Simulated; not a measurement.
**What a trial cell of LiP relaxes into**

Level of theory: DFT PBE, scalar-relativistic, plane waves, PAW. Cutoff 420 eV, Γ-centred k mesh, Gaussian smearing, no spin polarisation in the final step.

The start puts LiP on the zinc blende structure type (F-43m, No. 216), with Li in place of Zn, P in place of S, at a guessed volume.

```
Li P
1.0
     0.00000    2.54512    2.54512
     2.54512    0.00000    2.54512
     2.54512    2.54512    0.00000
Li P
1 1
Cartesian
  0.0000 0.0000 0.0000
  3.8177 3.8177 3.8177
```

Cell and atoms relax at zero pressure; the relaxation can't lower the symmetry of the start. After a coarse first stage the cell is made exact in the group found at 0.06 Å.

The zero of energy is the elements' standard structures at the same level; no fitted shifts are applied.

Describe the relaxed structure.

It keeps F-43m (No. 216). The result has the zinc blende structure. Conventional cell: a = 5.532 Å. Li is coordinated by 4 P at 2.40 Å; P has 4 Li at 2.40 Å.

```xyz
2
Lattice="0.0000 2.7660 2.7660 2.7660 0.0000 2.7660 2.7660 2.7660 0.0000" Properties=species:S:1:pos:R:3 pbc="T T T"
Li    0.0000    0.0000    0.0000
P     4.1490    4.1490    4.1490
```

What are its volume, energy, density and gap?

The volume per atom is 21.16 Å³ and the density is 1.49 g/cm³. The energy over the elements is 0.65 eV/atom and the gap on the 18×18×18 mesh is 0 eV (a metal).

The final run used a 18×18×18 mesh on its 2-atom cell and 0.10 eV smearing. For metals, differences of a few meV/atom aren't resolved. Symmetry constrained the relaxation, so the result can be a saddle point.

Cost: 3 runs of about 0.43 core-minutes in all, on AMD EPYC 7B13 (Zen 3) (shared hosts).